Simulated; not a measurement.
Computed with an electronic-structure code, DFT PBE, scalar-relativistic, plane waves, PAW. All cells share a 420 eV cutoff and Γ-centred k meshes spaced at most about 0.3 Å⁻¹ (2π included). No spin polarisation.

All energies are static (0 K, no zero-point motion).

Compare these two cells of Mg2ZnTe3, each relaxed at this level.

A. Space group P6_3mc (No. 186), hexagonal, a = 4.516 Å, c = 22.307 Å. Mg on its first site has 4 Te at 2.79–2.83 Å; around Mg on its second site lie 4 Te at 2.79–2.82 Å; Zn has 4 Te at 2.68–2.74 Å; around Te on its first site lie 1 Zn at 2.68 Å and 3 Mg at 2.79 Å; Te on its second site has 3 Zn at 2.74 Å and 1 Mg at 2.83 Å; 1 more site not described.

B. Space group P6_3/mmc (No. 194), hexagonal, a = 4.200 Å, c = 20.328 Å. Mg is surrounded by 6 Te at 2.98 Å, 1 Zn at 3.35 Å and 1 Mg at 3.46 Å; around Zn lie 6 Te at 2.91 Å and 2 Mg at 3.35 Å; Te on a site of symmetry -6m2 is surrounded by 6 Mg at 2.98 Å; Te on a site of symmetry 3m is surrounded by 3 Zn at 2.91 Å and 3 Mg at 2.98 Å.

Question: Which would you expect to be lower, and how large is the difference?

Answer: A is lower, by 136 meV/atom. A has Mg and Zn ordered on wurtzite sites, space group P6_3mc (No. 186), 32.8 Å³/atom and a gap of 1.41 eV on its mesh; B has Mg and Zn ordered on nickel arsenide sites, space group P6_3/mmc (No. 194), 25.9 Å³/atom and a gap of 0.07 eV. Counting Te atoms around Mg and Zn (those within 1.25 times the shortest such distance or 1.15 times the sum of covalent radii), A has Mg 4, Zn 4 and B has Mg 6, Zn 6. The lower one is the more open, so pressure narrows the difference. Both come from invented guesses.

Spin–orbit coupling, which can matter for Te, is left out. Kohn–Sham gaps at this level usually fall short of measured ones. The missing spin–orbit coupling can work the other way here. Cells relaxed within their symmetry can be saddle points.
